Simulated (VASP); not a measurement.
The system is CrN.

```
CELL_PARAMETERS angstrom
2.60648 0.00000 0.00000
0.00000 2.60648 0.00000
0.00000 0.00000 2.60648
ATOMIC_POSITIONS crystal
Cr 0.00000 0.00000 0.00000
N 0.50000 0.50000 0.50000
```

The cell comes from a database or a generator and needn't be the stable form of this composition.

- Program: VASP 6.6.1
- Task: single point
- Functional: PBE
- Potentials or basis: VASP PAW PBE potentials, release 64 (Cr_pv, N)
- Cutoff: 520 eV
- k mesh: 10 × 10 × 10
- Occupations: fermi-dirac, width 0.05 eV
- Spin: collinear spin, ferromagnetic start
- Starting moments: [3.0, 0.0] μB

On this cell: pressure -27.0 GPa; largest force zero by symmetry; net moment 1.09 μB per cell; site moments Cr +1.27; N -0.19 μB; band gap on the k mesh none (metal or under the smearing width).

The same run follows on a disturbed copy (atoms moved at random, drawn with an rms of 0.05 Å):

```
Cr N
1.0
     2.60648    0.00000    0.00000
     0.00000    2.60648    0.00000
     0.00000    0.00000    2.60648
Cr N
1 1
Direct
  0.01263 0.00269 0.99641
  0.48410 0.50222 0.50036
```

Task: What does the disturbed cell give?

Result: The energy (extrapolated to zero smearing) moves by -3.7 meV/atom; pressure -26.6 GPa; largest force 0.184 eV/Å; net moment 1.09 μB per cell; site moments Cr +1.26; N -0.18 μB; band gap on the k mesh none (metal or under the smearing width).

Forces in eV/Å, atoms in the order of the input:
```
Cr   0.182  0.003 -0.025
N   -0.182 -0.003  0.025
```

Stress tensor (GPa, compression positive):
```
-25.90   0.02  -0.16
  0.02 -26.91   0.00
 -0.16   0.00 -26.89
```

The energy falls, though the first cell shows no forces: that form is unstable against this distortion, unless noise or another electronic state is at work.

Caveats: a cell with one magnetic atom can't hold antiferromagnetic order, which such compounds often take; so large a pressure means that the cell lies far from this level's equilibrium, or that cutoff or potentials fall short (some runs).

Cost: of two timed runs behind this (PBE single point; inputs of 2 atoms), the shorter took 14 s of wall time and the longer 1.8 min, on one MPI rank of Intel Xeon 6975P-C (Granite Rapids). Launch command: `mpirun -np 1 vasp_std > vasp.out`. The hosts were shared, so the times are rough.
